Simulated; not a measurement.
**A series on the rocksalt structure: KF, KCl, KBr, KI: table of relaxed lattice constants and trends from a Python script**

Aim: a table of relaxed lattice constants and trends, for a series on the rocksalt structure: KF, KCl, KBr, KI, run from a script.

All numbers are computed with the Python package of the program. Level of theory: DFT PBEsol, plane waves, PAW.

**The experiment to reproduce.**

A printed reference work, data compilation reports, for a bulk crystal of KCl at 298.15 K: lattice constant a 6.29294 Å.

The runs below are set against these values where they give the same quantity.

**1. Starting point**

KF Fm-3m: The structure is cubic, space group Fm-3m (No. 225). The conventional cell has a = 5.340 Å, b = 5.340 Å, c = 5.340 Å, α = 90.00°, β = 90.00°, γ = 90.00°. Around K (site symmetry m-3m) lie 6 F at 2.67 Å. F (site symmetry m-3m) is surrounded by 6 K at 2.67 Å.

KCl Fm-3m: Symmetry: Fm-3m, No. 225, cubic system. The conventional cell has a = 6.270 Å, b = 6.270 Å, c = 6.270 Å, α = 90.00°, β = 90.00°, γ = 90.00°. Around K (site symmetry m-3m) lie 6 Cl at 3.13 Å. Cl (site symmetry m-3m) has 6 K at 3.13 Å as nearest neighbours.

KBr Fm-3m: It takes space group Fm-3m (No. 225, cubic). The conventional cell has a = 6.640 Å, b = 6.640 Å, c = 6.640 Å, α = 90.00°, β = 90.00°, γ = 90.00°. K (site symmetry m-3m) has 6 Br at 3.32 Å as nearest neighbours. Br (site symmetry m-3m) has 6 K at 3.32 Å as nearest neighbours.

KI Fm-3m: The structure is cubic, space group Fm-3m (No. 225). Conventional cell: a = 7.030 Å, b = 7.030 Å, c = 7.030 Å, α = 90.00°, β = 90.00°, γ = 90.00°. K (site symmetry m-3m) is surrounded by 6 I at 3.52 Å. I (site symmetry m-3m) is surrounded by 6 K at 3.52 Å.

No structure file is read: the coordinates are typed or built in the script.

**2. The script**

kf_series.py

```python
"""Element substitution on the rocksalt prototype."""

import warnings

import dft
import matplotlib.pyplot as plt
import numpy as np
from tabulate import tabulate


def rocksalt(A, B, a):
    return dft.Crystal.rocksalt(A, B, a=a)


def run_phase(name, crystal):
    calc = (
        crystal.calculation()
        .functional("pbesol")
        .basis(500)
        .kpoints(spacing=0.3)
        .occupations("fermi_dirac", width=0.02)
        .stress()
        .band_table()
    )
    calc = calc.relax(force_tolerance=0.02, cell=True)
    return calc.run(threads=1)

def relaxed_twice(name, crystal):
    # the second pass draws mesh and plane waves anew for the relaxed cell
    first = run_phase(name, crystal)
    again = dft.Crystal(lattice=dft.Lattice.of(first.lattice.cell_ang))
    for site in first.report["lattice"]["sites"]:
        again = again.atom(site["symbol"], site["position_frac"])
    return run_phase(name, again)


def volume_per_atom(outcome):
    return abs(np.linalg.det(outcome.lattice.cell_ang)) / len(outcome.lattice.sites)


def gap_ev(outcome):
    # nan where the run reports no band edges: a metal, overlapping bands, or a gap that is small against the smearing
    edges = outcome.report.get("band_edges_ev")
    return edges[1] - edges[0] if edges else float("nan")

# the lattice constants below are starting guesses
warnings.simplefilter("ignore", dft.DeckWarning)

phases = {}
phases["KF"] = rocksalt("K", "F", 5.34)
phases["KCl"] = rocksalt("K", "Cl", 6.27)
phases["KBr"] = rocksalt("K", "Br", 6.64)
phases["KI"] = rocksalt("K", "I", 7.03)

done = {name: relaxed_twice(name, crystal) for name, crystal in phases.items()}

rows = [(name, (4 * len(o.lattice.sites) * volume_per_atom(o)) ** (1 / 3), volume_per_atom(o), gap_ev(o)) for name, o in done.items()]
print(tabulate(rows, headers=["compound", "a (A)", "V (A^3/atom)", "gap on mesh (eV)"], floatfmt=".4f", tablefmt="simple"))
plt.figure(figsize=(4.5, 3))
plt.bar([row[0] for row in rows], [row[1] for row in rows])
plt.ylabel("a (A)")
plt.tight_layout()
plt.savefig("series.png", dpi=100)
```

**3. The input behind the calls**

The engine receives this input (first run):

```yaml
crystal:
  lattice:
    - [0.0, 2.67, 2.67]
    - [2.67, 0.0, 2.67]
    - [2.67, 2.67, 0.0]
  atoms:
    - { symbol: K, position: [0.0, 0.0, 0.0] }
    - { symbol: F, position: [0.5, 0.5, 0.5] }
basis:
  ecutwfc: 500.0
kpoints:
  mp_grid:
    kspacing: 0.3
hamiltonian:
  xc: pbesol
scf:
  occupations:
    method: fermi_dirac
    width: 0.02
relax:
  f_tol: 0.02
  cell: {}
output:
  stress: true
  eigenvalues: true
```

**4. The run**

Command:

```console
$ python kf_series.py
```

The program printed:

```text
compound      a (A)    V (A^3/atom)    gap on mesh (eV)
----------  -------  --------------  ------------------
KF           5.3085         18.6988              6.1460
KCl          6.2434         30.4204              5.1023
KBr          6.5461         35.0636              4.3421
KI           7.0068         42.9998              3.8721
```

Run time: 33 s. Hardware: 1 thread of Arm Neoverse V2, shared host; peak memory 0.49 GiB.

**5. Run by run**

The 8 runs, in the order started:

```tsv
run	system	energy (eV/atom)	final volume (Å³/atom)	pressure (GPa)	gap on the mesh (eV)	SCF cycles in all	CPU time (s)
1	KF (2 atoms)	-1159.5554	18.70	-0.03	6.15	15	2.6
2	KF (2 atoms)	-1159.5554	18.70	-0.03	6.15	10	1.6
3	KCl (2 atoms)	-1290.3706	30.42	0.00	5.10	20	4.5
4	KCl (2 atoms)	-1290.3706	30.42	0.00	5.10	10	2.3
5	KBr (2 atoms)	-2127.9925	35.06	0.03	4.34	20	5.1
6	KBr (2 atoms)	-2127.9925	35.06	0.03	4.34	10	2.5
7	KI (2 atoms)	-4475.6281	43.00	0.00	3.87	21	7.6
8	KI (2 atoms)	-4475.6281	43.00	0.00	3.87	10	3.9
```

Totals carry meaning only in balanced differences at one level of theory.

**6. Path of the relaxation of run 3**

Relaxation path:

```
step  energy from step 1 (eV/cell)  largest force component (eV/Å)  pressure (GPa)  volume (Å³)
   1                        0.0000                          0.0000           -0.23        61.62
   2                       -0.0004                          0.0000           -0.11        61.22
   3                       -0.0006                          0.0000            0.00        60.84
   4                       -0.0005                          0.0000            0.00        60.84
```

Step 1 is the start. Step 4 repeats the geometry before it on a plane-wave basis chosen anew for that cell, so its energy need not be comparable with the rows above.

Lengths and angles in the start's conventional setting:

|  | before | after | change |
| --- | --- | --- | --- |
| a (Å) | 6.270 | 6.243 | -0.4 % |
| b (Å) | 6.270 | 6.243 | -0.4 % |
| c (Å) | 6.270 | 6.243 | -0.4 % |
| volume (Å³/atom) | 30.81 | 30.42 | -1.3 % |
| shortest distance (Å) | 3.135 | 3.122 | -0.4 % |
| space group (0.01 Å) | Fm-3m | Fm-3m | same |

The run keeps the 48 symmetry operations of the start, so it could not have lowered the symmetry.

**7. Path of the relaxation of run 4**

Step by step:

```csv
step,energy from step 1 (eV/cell),largest force component (eV/Å),pressure (GPa),volume (Å³)
1,0.0000,0.0000,0.00,60.84
2,0.0000,0.0000,0.00,60.84
```

Step 1 is the start. Step 2 repeats the geometry before it on a plane-wave basis chosen anew for that cell, so its energy need not be comparable with the rows above.

Lengths and angles in the start's conventional setting:

|  | before | after | change |
| --- | --- | --- | --- |
| a (Å) | 6.243 | 6.243 | 0.0 % |
| b (Å) | 6.243 | 6.243 | 0.0 % |
| c (Å) | 6.243 | 6.243 | 0.0 % |
| volume (Å³/atom) | 30.42 | 30.42 | 0.0 % |
| shortest distance (Å) | 3.122 | 3.122 | 0.0 % |
| space group (0.01 Å) | Fm-3m | Fm-3m | same |

The run keeps the 48 symmetry operations of the start, so it could not have lowered the symmetry.

**8. Outcome**

```
                                quantity                 value
                           runs compared                     8
 KF (run 1): relaxed volume, space group  18.70 Å³/atom, Fm-3m
 KF (run 2): relaxed volume, space group  18.70 Å³/atom, Fm-3m
KCl (run 3): relaxed volume, space group  30.42 Å³/atom, Fm-3m
KCl (run 4): relaxed volume, space group  30.42 Å³/atom, Fm-3m
KBr (run 5): relaxed volume, space group  35.06 Å³/atom, Fm-3m
KBr (run 6): relaxed volume, space group  35.06 Å³/atom, Fm-3m
```

In words: From smallest to largest: KF (18.70 Å³), KCl (30.42 Å³), KBr (35.06 Å³) and KI (43.00 Å³). The largest is 130 % above the smallest. A measured lattice constant a of KCl is 6.29294 Å (298.15 K; a printed reference work, data compilation); the calculated 6.243 Å misses it by -0.8 %. That is the cell relaxed with PBEsol, without thermal expansion or zero-point motion. In run 3, over 2 moves the cell shrank by 1.3 % in volume, and the space group stayed Fm-3m. Run 4: After 0 moves the largest shift is 0.000 Å. The start was already close to the minimum. Along an axis with an odd division the mesh misses the point at one half; a gap read on a finite mesh is an upper bound on this functional's gap. The cells are built on a prototype by substitution; a member may or may not take this structure in nature.
